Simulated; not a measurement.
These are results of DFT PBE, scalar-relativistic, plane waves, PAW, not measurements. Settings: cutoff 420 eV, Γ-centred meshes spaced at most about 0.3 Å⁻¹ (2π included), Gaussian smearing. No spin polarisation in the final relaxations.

All energies are static (0 K, no zero-point motion). All come from trial cells, and lower structures may exist.

**Question.** These unrelaxed guesses for Zn3CdS4 are each relaxed within their symmetry. Order them by the energy at which they end, lowest first.
A.

```
Zn Cd S
1.0
     3.85793    0.00000    0.00000
     0.00000    7.71585    0.00000
     0.00000    0.00000    5.45593
Zn Cd S
3 1 4
Direct
  0.50000 0.25000 0.50000
  0.00000 0.50000 0.00000
  0.50000 0.75000 0.50000
  0.00000 0.00000 0.00000
  0.50000 0.00000 0.25000
  0.00000 0.25000 0.75000
  0.50000 0.50000 0.25000
  0.00000 0.75000 0.75000
```

B.

```
Zn Cd S
1.0
     3.85852    0.00000    0.00000
    -1.92926    3.34157    0.00000
     0.00000    0.00000   12.59608
Zn Cd S
3 1 4
Cartesian
  0.0000 2.2277 6.2980
  1.9293 1.1139 3.1490
  1.9293 1.1139 9.4471
  0.0000 2.2277 0.0000
  0.0000 2.2277 2.4247
  0.0000 2.2277 8.7228
  1.9293 1.1139 5.5738
  1.9293 1.1139 11.8718
```

**Answer.** A (ends in Pmm2, 0 meV/atom), B (ends in P3m1, 13 meV/atom).

With atoms moved at random, Pmm2 came back. Other cells relaxed within their symmetry can be saddle points. Some structure types and database cells were kept out of the candidates from the start, so a known form may be missing.

Of two of the runs behind this (PBE cell relaxation; inputs of 8 atoms), the shorter needed 1.9 min of wall time and the longer 4 min, on one thread of Arm Neoverse V1. Launch command: `dft run input.yaml --threads 1 --pin off --max-ram 2560MiB --backend cpu --events-out ev --progress --plain --runs-dir out`. The hosts were shared, and the program was a development build.
